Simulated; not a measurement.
An input:

```yaml
crystal:
  lattice:
    - [0.0, 2.008332944, 2.008332944]
    - [2.008332944, 0.0, 2.008332944]
    - [2.008332944, 2.008332944, 0.0]
  atoms:
    - { symbol: Mo, position: [0.0, 0.0, 0.0] }
hamiltonian:
  xc: revpbe
  pseudopotentials:
    kind: paw
    paw:
      Mo: "pseudopotentials/Mo.paw"
basis:
  ecutwfc: 420
  fft_grid_basis: typed
kpoints:
  mp_grid: { grid: [22, 22, 22], shift: [0, 0, 0] }
magnetization:
  spin_polarized: false
scf:
  occupations: { method: fermi_dirac, width: 0.1 }
```

Output

```
Engine: dft, aarch64-unknown-linux-gnu
Pseudopotentials: kind: paw
Pseudopotential: Mo, paw, valence charge 14, recommended cutoff 420 eV (normal) 
Functional definition: revPBE
  parameter kappa = 1.245
  parameter beta = 0.06672455060314922
  exchange = pbe_x(kappa = kappa, mu = beta*pi^2/3)
  correlation = pbe_c(beta = beta)
Crystal: 1 atoms, lattice volume = 16.201 Å³
Basis set: ecut = 420 eV, 331 PW (Γ)
Bands: 11, of which v1, the nominal top of the filled ones, is band 7 counted from 1 (6 counted from 0)
Symmetry: 48 space group operations
Space group: Fm-3m (ITA 225), of the structure as read, at distance tolerance 2.5e-5 Å
k-points: 328 of 10648
Non-local potential: Mo, projectors of the file, l = 0: 3, l = 1: 2, l = 2: 2, l = 3: 1
PAW form: soft (Blöchl's): semilocal exchange-correlation on the pseudo side does not see the compensation charge
PAW frozen core: Mo, regenerated for the run's functional, and the local potential with it (the file was generated under x = pbe(κ = 0.804, μ = 0.2195149727645171), c = pbe(β = 0.06672455060314922))
PAW one-centre angular grid: Mo, 590 points (default); XC on 64 Gauss nodes
Initial density: superposition of atomic densities (neutral atoms: chi_scale 0, normalization atom), corrected by the library's trained network
Initial wavefunctions: pseudopotential atomic-orbital guess
Functional: x = revpbe(κ = 1.245, μ = 0.2195149727645171), c = pbe(β = 0.06672455060314922)
SCF iter   1: F=—  HF=-4960.609507 eV  |F-HF|=—  |Δ(HF+E_count)|=         —  Δρ=4.71e-3  dr2=3.40e-3  ethr=1.77e-3  ⟨swp⟩=5.0  Hψ=21133  notcnv=0
SCF iter   2: F=—  HF=-4960.608406 eV  |F-HF|=—  |Δ(HF+E_count)|=   1.10e-3  Δρ=1.35e-3  dr2=9.31e-5  ethr=2.43e-5  ⟨swp⟩=2.3  Hψ=7434  notcnv=0
SCF iter   3: F=—  HF=-4960.608429 eV  |F-HF|=—  |Δ(HF+E_count)|=   2.31e-5  Δρ=5.66e-4  dr2=1.64e-5  ethr=6.65e-7  ⟨swp⟩=1.0  Hψ=3619  notcnv=0
iter 4 did not close the SCF: its close was put off for the readings that it lacked (scf_convergence_deferred on its scf_iter line)
SCF iter   4: F=-4960.608437 eV  HF=-4960.608437 eV  |F-HF|=5.69e-8  |Δ(HF+E_count)|=   7.72e-6  Δρ=3.04e-5  dr2=4.07e-8  ethr=1.17e-7  ⟨swp⟩=2.0  Hψ=5456  notcnv=0
iter 5 did not close the SCF: its close was put off for the readings that it lacked (scf_convergence_deferred on its scf_iter line)
SCF iter   5: F=-4960.608437 eV  HF=-4960.608437 eV  |F-HF|=6.20e-10  |Δ(HF+E_count)|=   6.62e-8  Δρ=3.14e-6  dr2=1.01e-9  ethr=2.90e-10  ⟨swp⟩=2.2  Hψ=5098  notcnv=0
SCF iter   6: F=-4960.608437 eV  HF=-4960.608437 eV  |F-HF|=1.82e-12  |Δ(HF+E_count)|=  1.64e-10  Δρ=2.72e-7  dr2=4.25e-12  ethr=7.21e-12  ⟨swp⟩=1.0  Hψ=10500  notcnv=0
SCF 1 converged in 6 iterations: F = -4960.608437 eV  dr2 = 4.25e-12
SCF converged after 6 iterations
Free energy (F): -4960.608437 eV
Harris-Foulkes:  -4960.608437 eV  (|F-HF|=1.82e-12)
Internal energy: -4960.565002 eV  (E = F + TS)
E sigma→0 (E₀):  -4960.586719 eV
Entropy (-TS):   -0.043435 eV (-43.435 meV/atom)
Fermi energy:    19.897971 eV
--- Per-component energies (eV) ---
  E_band       = -63.897703
  E_kinetic    = 440.400390
  E_local      = -811.544910  (includes V_loc(G=0)·N_el)
  E_nonlocal   = 142.482062
  E_hartree    = 268.353219
  E_xc         = -183.256045
  E_vxc        = -228.486011  (∫ρ·V_xc dr)
  E_paw        = -3206.145956  (= ΣΔE_a)
  E_vpaw       = -143.455656  (= ΣTr[D̂ρ^β])
  E_aug_tail   = 0.000039  (compensation charges beyond the density's cutoff)
  E_ewald      = -1610.788213
  E_core_change = -0.065588  (= ΣΔE_core)
  E_smearing   = -0.043435  (= −TS)
  E_closure    = 0.000000  (closes the sum)
  Σ components = -4960.608437   (vs F -4960.608437, Δ=0.00e0)
```

Cost: the run behind this took 1.3 s of wall time on 2 threads (processor not recorded). The program was a development build.
